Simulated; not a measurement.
An input:

```yaml
crystal:
  lattice:
    - [2.4436666413, 0.0, 0.0]
    - [0.0, 2.4436666413, 0.0]
    - [0.0, 0.0, 2.4436666413]
  atoms:
    - { symbol: P, position: [0.0, 0.0, 0.0] }
hamiltonian:
  xc: pbe
  pseudopotentials:
    kind: paw
    paw:
      P: "pseudopotentials/P.paw"
basis:
  ecutwfc: 420
  fft_grid_basis: typed
kpoints:
  mp_grid: { grid: [21, 21, 21], shift: [0, 0, 0] }
magnetization:
  spin_polarized: false
scf:
  occupations: { method: fermi_dirac, width: 0.1 }
```

and its output:

```
Engine: dft, x86_64-unknown-linux-gnu
Pseudopotentials: kind: paw
Pseudopotential: P, paw, valence charge 5, recommended cutoff 420 eV (normal) 
Functional definition: PBE
  parameter kappa = 0.804
  parameter beta = 0.06672455060314922
  exchange = pbe_x(kappa = kappa, mu = beta*pi^2/3)
  correlation = pbe_c(beta = beta)
Crystal: 1 atoms, lattice volume = 14.592 Å³
Basis set: ecut = 420 eV, 257 PW (Γ)
Bands: 7, of which v1, the nominal top of the filled ones, is band 3 counted from 1 (2 counted from 0)
Symmetry: 48 space group operations
Space group: Pm-3m (ITA 221), of the structure as read, at distance tolerance 2.4e-5 Å
k-points: 286 of 9261
Non-local potential: P, projectors of the file, l = 0: 2, l = 1: 2, l = 2: 2
PAW form: soft (Blöchl's): semilocal exchange-correlation on the pseudo side does not see the compensation charge
PAW one-centre angular grid: P, 110 points (default); XC on 64 Gauss nodes
Initial density: superposition of atomic densities (neutral atoms: chi_scale 0, normalization atom), corrected by the library's trained network
Initial wavefunctions: pseudopotential atomic-orbital guess
Functional: x = pbe(κ = 0.804, μ = 0.2195149727645171), c = pbe(β = 0.06672455060314922)
SCF iter   1: F=—  HF=-755.591953 eV  |F-HF|=—  |Δ(HF+E_count)|=         —  Δρ=2.32e-3  dr2=6.02e-4  ethr=1.77e-3  ⟨swp⟩=6.0  Hψ=18591  notcnv=0
SCF iter   2: F=—  HF=-755.591965 eV  |F-HF|=—  |Δ(HF+E_count)|=   1.17e-5  Δρ=1.02e-3  dr2=8.29e-5  ethr=1.20e-5  ⟨swp⟩=1.8  Hψ=4597  notcnv=0
SCF iter   3: F=—  HF=-755.591988 eV  |F-HF|=—  |Δ(HF+E_count)|=   2.30e-5  Δρ=2.00e-4  dr2=3.46e-6  ethr=1.66e-6  ⟨swp⟩=1.0  Hψ=1943  notcnv=0
iter 4 did not close the SCF: its close was put off for the readings that it lacked (scf_convergence_deferred on its scf_iter line)
SCF iter   4: F=-755.591989 eV  HF=-755.591989 eV  |F-HF|=9.64e-10  |Δ(HF+E_count)|=   9.39e-7  Δρ=1.15e-5  dr2=1.86e-8  ethr=6.93e-8  ⟨swp⟩=1.4  Hψ=2075  notcnv=0
iter 5 did not close the SCF: its close was put off for the readings that it lacked (scf_convergence_deferred on its scf_iter line)
SCF iter   5: F=-755.591989 eV  HF=-755.591989 eV  |F-HF|=1.76e-11  |Δ(HF+E_count)|=   1.90e-9  Δρ=1.68e-6  dr2=3.67e-10  ethr=3.72e-10  ⟨swp⟩=2.3  Hψ=2615  notcnv=0
SCF iter   6: F=-755.591989 eV  HF=-755.591989 eV  |F-HF|=2.05e-12  |Δ(HF+E_count)|=  4.67e-11  Δρ=1.29e-7  dr2=2.59e-12  ethr=7.33e-12  ⟨swp⟩=1.0  Hψ=5518  notcnv=0
SCF 1 converged in 6 iterations: F = -755.591989 eV  dr2 = 2.59e-12
SCF converged after 6 iterations
Free energy (F): -755.591989 eV
Harris-Foulkes:  -755.591989 eV  (|F-HF|=2.05e-12)
Internal energy: -755.584358 eV  (E = F + TS)
E sigma→0 (E₀):  -755.588174 eV
Entropy (-TS):   -0.007631 eV (-7.631 meV/atom)
Fermi energy:    11.030206 eV
--- Per-component energies (eV) ---
  E_band       = 21.299669
  E_kinetic    = 71.454941
  E_local      = -25.717162  (includes V_loc(G=0)·N_el)
  E_nonlocal   = 33.281815
  E_hartree    = 5.707440
  E_xc         = -62.121979
  E_vxc        = -61.710547  (∫ρ·V_xc dr)
  E_paw        = -569.199792  (= ΣΔE_a)
  E_vpaw       = -7.424268  (= ΣTr[D̂ρ^β])
  E_aug_tail   = 0.000003  (compensation charges beyond the density's cutoff)
  E_ewald      = -208.989624
  E_smearing   = -0.007631  (= −TS)
  E_closure    = 0.000000  (closes the sum)
  Σ components = -755.591989   (vs F -755.591989, Δ=0.00e0)
```

Launched by

```sh
dft run input.yaml --threads 1 --pin off --max-ram 3584MiB --backend cpu --events-out ev --progress --plain --runs-dir out
```

On 1 thread of Intel(R) Xeon(R) Platinum 8259CL CPU @ 2.50GHz (Skylake/Cascade Lake) (shared host) this took about 3 s of wall time and 2.7 s of CPU time.
